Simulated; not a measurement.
An input and the part of its output that reports the observables at the nuclei.

The cell is a COD entry, ions relaxed with PBE at fixed cell.

```yaml
crystal:
  lattice:
    - [0.0, 5.04, 5.04]
    - [5.04, 0.0, 5.04]
    - [5.04, 5.04, 0.0]
  atoms:
    - { symbol: Na, position: [0.7766364406, 0.2233635594, 0.2233635594] }
    - { symbol: Na, position: [0.2233635594, 0.7766364406, 0.2233635594] }
    - { symbol: Na, position: [0.2233635594, 0.7766364406, 0.7766364406] }
    - { symbol: Na, position: [0.7766364406, 0.2233635594, 0.7766364406] }
    - { symbol: Na, position: [0.2233635594, 0.2233635594, 0.7766364406] }
    - { symbol: Na, position: [0.7766364406, 0.7766364406, 0.2233635594] }
    - { symbol: S, position: [0.25, 0.25, 0.25] }
    - { symbol: S, position: [0.75, 0.75, 0.75] }
    - { symbol: Cl, position: [0.5, 0.5, 0.5] }
    - { symbol: O, position: [0.1643244756, 0.1643244756, 0.1643244756] }
    - { symbol: O, position: [0.4929734269, 0.8356755244, 0.8356755244] }
    - { symbol: O, position: [0.1643244756, 0.1643244756, 0.5070265731] }
    - { symbol: O, position: [0.8356755244, 0.4929734269, 0.8356755244] }
    - { symbol: O, position: [0.5070265731, 0.1643244756, 0.1643244756] }
    - { symbol: O, position: [0.8356755244, 0.8356755244, 0.8356755244] }
    - { symbol: O, position: [0.1643244756, 0.5070265731, 0.1643244756] }
    - { symbol: O, position: [0.8356755244, 0.8356755244, 0.4929734269] }
    - { symbol: F, position: [0.0, 0.0, 0.0] }
kpoints:
  mp_grid: { grid: [4, 4, 4] }
scf:
  occupations: { method: fermi_dirac, width: 0.02 }
hamiltonian:
  xc: r2scan
  pseudopotentials: { kind: paw }
output:
  forces: true
  stress: true
  populations: true
  efg:
    quadrupole_moments_barn: { Na: 0.104, S: -0.0694, Cl: -0.08112, O: -0.02558 }
    contact_densities: true
```

```sh
dft run input.yaml --threads 1 --pin off --max-ram 2560MiB --backend cpu --events-out ev --progress --plain --runs-dir out
```

Of the output, the block on the nuclei alone is shown; the set-up, the SCF iterations, energies, forces and stress are cut. One atom of each set with nearly equal values is shown.

```
--- PAW observables at the nuclei: V_zz in 10²¹ V/m², potentials from the cell's mean, atoms counted from 1 ---
  atom   1  Na V_zz =    -0.154314   η = 0.0000   by run symmetry: allowed   C_q = -0.3881 MHz
            electrostatic potential = -977.361465 V   contact ρ = 5892.507676 e/Å³
  atom   7  S  V_zz =    -0.000000   η = 0.0000   by run symmetry: forbidden   C_q = +0.0000 MHz
            electrostatic potential = -1621.991036 V   contact ρ = 19725.433816 e/Å³
  atom   9  Cl V_zz =    +0.000000   η = 0.0000   by run symmetry: forbidden   C_q = -0.0000 MHz
            electrostatic potential = -1772.366863 V   contact ρ = 24058.540633 e/Å³
  atom  10  O  V_zz =   +13.996904   η = 0.0000   by run symmetry: allowed   C_q = -8.6574 MHz
            electrostatic potential = -618.300940 V   contact ρ = 2152.559368 e/Å³
  atom  18  F  V_zz =    +0.000000   η = 0.0000   by run symmetry: forbidden
            electrostatic potential = -736.445355 V   contact ρ = 3118.744196 e/Å³
```

The run took 29 s of wall time (29 s of CPU time) and 1.3 GiB at its peak, on 1 thread of Arm Neoverse V2 (aarch64; 8 cores open to the job, memory cap 2.5 GiB, no GPU), a shared host with a load of 0.3 a core.

The largest force is 0.6 eV/Å, so the atoms aren't at the calculated equilibrium and relaxing them would move these values.
